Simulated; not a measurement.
MgSe:

```
Mg Se
1.0
     3.44798    0.00000    0.00000
     0.00000    3.44798    0.00000
     0.00000    0.00000    3.44798
Mg Se
1 1
Direct
  0.99747 0.00151 0.01901
  0.49335 0.50487 0.49074
```

The cell was built by a generator and needn't be a form met in nature.

The cell isn't the ideal one: atoms moved at random, drawn with an rms of 0.05 Å.

A run of the program on this cell left the log below. Logs are shortened: lines on timing, memory, paths and dates and some standing lists are left out, and cuts for length are marked.

```text
Warning: RAYON_NUM_THREADS=2 ignored (pool sized by the plan → 2); use --threads N
Engine: dft, aarch64-unknown-linux-gnu
Pseudopotentials: kind: paw
Pseudopotential: Mg, paw, valence charge 10, recommended cutoff 420 eV (normal), <dir>
Pseudopotential: Se, paw, valence charge 16, recommended cutoff 420 eV (normal), <dir>
Functional definition: PBE
  parameter kappa = 0.804
  parameter beta = 0.06672455060314922
  exchange = pbe_x(kappa = kappa, mu = beta*pi^2/3)
  correlation = pbe_c(beta = beta)
Crystal: 2 atoms, lattice volume = 40.992 Å³
Basis set: ecut = 420 eV, 799 PW (Γ), exchange–correlation on 48×48×48 points (8 copies of the dense FFT grid, shifted against one another)
Bands: 17, of which v1, the nominal top of the filled ones, is band 13 counted from 1 (12 counted from 0)
Symmetry: 1 space group operations
Space group: P1 (ITA 1), of the structure as read, at distance tolerance 3.4e-5 Å
k-points: 260 of 512 (time reversal used)
Non-local potential: Mg, projectors of the file, l = 0: 3, l = 1: 2, l = 2: 1
Non-local potential: Se, projectors of the file, l = 0: 2, l = 1: 2, l = 2: 3, l = 3: 1
PAW form: soft (Blöchl's): semilocal exchange-correlation on the pseudo side does not see the compensation charge
PAW one-centre angular grid: Mg, 110 points (default); XC on 64 Gauss nodes
PAW one-centre angular grid: Se, 590 points (default); XC on 64 Gauss nodes
Initial density: superposition of atomic densities (chi_scale 0.1, normalization cell, long waves kept (reshape's long-wave potential 0.00 eV rms))
Initial wavefunctions: pseudopotential atomic-orbital guess
Functional: x = pbe(κ = 0.804, μ = 0.2195149727645171), c = pbe(β = 0.06672455060314922)
SCF iter   1: F=—  HF=-7394.411531 eV  |F-HF|=—  |Δ(HF+E_count)|=         —  Δρ=4.60e-2  dr2=6.09e-1  ethr=3.10e-3  ⟨swp⟩=5.9  Hψ=22135  notcnv=0
preconditioner: auto → none  [metal: Δε(μ)=0.013 eV  Ē_g=10.213 eV  σ=0.050 eV  W_gap=0.06  n_scr=6 (ndim 8)  ℏωp=16.4 eV  f_vac=0.000  D(μ)=0.69/eV (n_scr^D=0)  sad-step TF]
SCF iter   2: F=—  HF=-7394.269115 eV  |F-HF|=—  |Δ(HF+E_count)|=   1.42e-1  Δρ=2.43e-2  dr2=1.63e-1  ethr=2.34e-3  ⟨swp⟩=2.0  Hψ=7498  notcnv=0
SCF iter   3: F=—  HF=-7394.247988 eV  |F-HF|=—  |Δ(HF+E_count)|=   2.11e-2  Δρ=4.41e-3  dr2=8.31e-3  ethr=6.27e-4  ⟨swp⟩=3.4  Hψ=8673  notcnv=0  defer=2
SCF iter   4: F=—  HF=-7394.248640 eV  |F-HF|=—  |Δ(HF+E_count)|=   6.52e-4  Δρ=1.20e-3  dr2=1.19e-3  ethr=3.19e-5  ⟨swp⟩=2.0  Hψ=8662  notcnv=0
SCF iter   5: F=—  HF=-7394.248339 eV  |F-HF|=—  |Δ(HF+E_count)|=   3.00e-4  Δρ=3.23e-4  dr2=4.40e-5  ethr=4.59e-6  ⟨swp⟩=2.0  Hψ=7594  notcnv=0
SCF iter   6: F=—  HF=-7394.248327 eV  |F-HF|=—  |Δ(HF+E_count)|=   1.28e-5  Δρ=8.41e-5  dr2=2.46e-6  ethr=1.69e-7  ⟨swp⟩=2.0  Hψ=7790  notcnv=0
SCF iter   7: F=—  HF=-7394.248327 eV  |F-HF|=—  |Δ(HF+E_count)|=   6.94e-7  Δρ=1.72e-5  dr2=1.63e-7  ethr=9.48e-9  ⟨swp⟩=2.0  Hψ=5354  notcnv=0
SCF iter   8: F=-7394.248327 eV  HF=-7394.248327 eV  |F-HF|=1.74e-9  |Δ(HF+E_count)|=   5.57e-8  Δρ=4.04e-6  dr2=5.33e-9  ethr=3.85e-10  ⟨swp⟩=5.5  Hψ=21569  notcnv=0
SCF 1 converged in 8 iterations: F = -7394.248327 eV  dr2 = 5.33e-9
  greatest PAW one-centre occupation: 1.000 electrons in one spin orbital (limit 2), on the Mg atom at site 0 (counted from 0), in its partial waves of l = 0
SCF converged after 8 iterations
Free energy (F): -7394.248327 eV
Harris-Foulkes:  -7394.248327 eV  (|F-HF|=1.74e-9)
Internal energy: -7394.241913 eV  (E = F + TS)
E sigma→0 (E₀):  -7394.245120 eV
Entropy (-TS):   -0.006415 eV (-3.207 meV/atom)
Fermi energy:    8.657622 eV
--- Per-component energies (eV) ---
  E_band       = -707.475011
  E_kinetic    = 182.079108
  E_local      = -4086.620646  (includes V_loc(G=0)·N_el)
  E_nonlocal   = -159.330686
  E_hartree    = 1858.092647
  E_xc         = -112.353157
  E_vxc        = -125.592584  (∫ρ·V_xc dr)
  E_paw        = -2432.238489  (= ΣΔE_a)
  E_vpaw       = -234.191986  (= ΣTr[D̂ρ^β])
  E_aug_tail   = -0.000510  (compensation charges beyond the density's cutoff)
  E_ewald      = -2643.870181
  E_smearing   = -0.006415  (= −TS)
  E_closure    = -0.000000  (closes the sum)
  Σ components = -7394.248327   (vs F -7394.248327, Δ=0.00e0)
--- Forces (eV/Å), atoms counted from 1 ---
  atom   1  Mg     0.00093014    -0.00075806     0.01087240
  atom   2  Se    -0.00093080     0.00075860    -0.01087868
  max |Σ_I F_I| component: 6.29e-6 eV/Å
--- Stress (GPa, compression-positive) ---
        0.119633      -0.005008       0.040453
       -0.005008       0.119347      -0.033151
        0.040453      -0.033151       0.163189
  P = ⅓ Tr σ = 0.1341 GPa (1.341 kbar)
--- Band table (eV; the first three rows and the last of 260) ---
  k-point 0: bands = ["-68.3178", "-38.5953", "-38.5952", "-38.5950", "-38.5949", "-38.5949", "-35.0697", "-35.0681", "-35.0681", "-5.3188", "7.4335", "7.4337", "7.4423", "8.5555", "12.8027", "12.8085", "19.7550"]
  k-point 1: bands = ["-68.3178", "-38.5952", "-38.5950", "-38.5950", "-38.5949", "-38.5949", "-35.0707", "-35.0680", "-35.0680", "-5.2047", "5.9591", "7.5334", "7.5336", "9.4879", "12.9946", "13.7714", "18.7040"]
  k-point 2: bands = ["-68.3177", "-38.5953", "-38.5952", "-38.5951", "-38.5949", "-38.5941", "-35.0729", "-35.0678", "-35.0678", "-4.8998", "4.1239", "7.7967", "7.7969", "10.3568", "13.5688", "15.2088", "17.0790"]
  k-point 259: bands = ["-68.3170", "-38.5961", "-38.5960", "-38.5960", "-38.5918", "-38.5917", "-35.0748", "-35.0732", "-35.0731", "-2.8507", "5.0916", "5.0920", "5.1090", "9.9791", "9.9926", "9.9940", "12.3428"]
```

**Question.** What input gives this log?

**Answer.** Single point with PBE, no spin polarisation. The files as run (others can give the same):

input.yaml
```yaml
crystal:
  lattice:
    - [3.44798, 0.0, 0.0]
    - [0.0, 3.44798, 0.0]
    - [0.0, 0.0, 3.44798]
  atoms:
    - { symbol: Mg, position: [-0.002535, 0.001506, 0.019011] }
    - { symbol: Se, position: [0.493354, 0.504874, 0.490738] }
hamiltonian:
  xc: pbe
  pseudopotentials: { kind: paw, paw: { folder: soft_1 } }
kpoints:
  mp_grid: { grid: [8, 8, 8] }
scf:
  occupations: { method: fermi_dirac, width: 0.05 }
output:
  forces: true
  stress: true
  eigenvalues: true
```

Potentials or basis: built-in PAW soft_1.
Command:
```bash
$ dft run input.yaml --threads 2 --pin off --max-ram 5632MiB --backend cpu --events-out ev --progress --plain --runs-dir out
```

Time and hardware: the PBE single point behind this (2 atoms in its input) took 9.5 s of wall time on 2 threads of Arm Neoverse V1, with a peak memory of 0.45 GiB. The host was shared, so the time is rough. The program was a development build.
